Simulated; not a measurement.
**CsH: computed DOS**

```
CELL_PARAMETERS angstrom
5.34254 0.00000 0.00000
-2.67127 4.62678 0.00000
0.00000 0.00000 6.41277
ATOMIC_POSITIONS crystal
Cs 0.33333 0.66667 0.93801
Cs 0.66667 0.33333 0.43801
H 0.33333 0.66667 0.43799
H 0.66667 0.33333 0.93799
```

The structure comes from a relaxation in the same program, started in the wurtzite type, and has space group P6_3/mmc. Whether it is a known phase or the ground state wasn't checked. The relaxation left the symmetry of that type.

Spin–orbit coupling is left out, though it moves levels of the heavy atoms by tenths of an eV or more.

Method: DFT, PBE, all-electron LAPW, scalar-relativistic.

Sampling and basis: a Γ-centred 12×12×6 k mesh, Fermi–Dirac smearing of 0.05 eV, basis error target 1 meV/atom, no spin polarisation.

States per eV and cell, averaged over 0.4 eV, from -1.3 to 3.7 eV, with energies (bin centres) from the valence-band top; empty bins are left out. The partial columns, the largest 3 alone, are projections on Löwdin-orthogonalised atomic shells (those that the program's projection atoms carry: the occupied ones and, for some elements, an empty d or f shell; other empty shells have no column), summed over atoms of an element. Weights on diffuse s and p shells depend on that basis and aren't pure angular character.

```json
{"E (eV)": "-1.2", "total": "0.15", "H 1s": "0.07", "Cs 6s": "0.07", "Cs 5p": "0.00"}
{"E (eV)": "-0.8", "total": "1.14", "H 1s": "0.68", "Cs 6s": "0.38", "Cs 5p": "0.04"}
{"E (eV)": "-0.4", "total": "6.08", "H 1s": "4.91", "Cs 6s": "0.72", "Cs 5p": "0.19"}
{"E (eV)": "0.0", "total": "2.62", "H 1s": "2.29", "Cs 6s": "0.13", "Cs 5p": "0.10"}
{"E (eV)": "3.2", "total": "5.71", "H 1s": "0.39", "Cs 6s": "2.91", "Cs 5p": "0.04"}
{"E (eV)": "3.6", "total": "2.39", "H 1s": "0.13", "Cs 6s": "0.84", "Cs 5p": "0.01"}
```

Task: Which of the resolved shells contributes most in the top eV of the valence band?

Result: H 1s, with 80 % of all states there; Cs 6s follows with 13 %.

The run behind this (4 atoms in its input) needed 38 s on one thread (processor not recorded). The program was a development build.
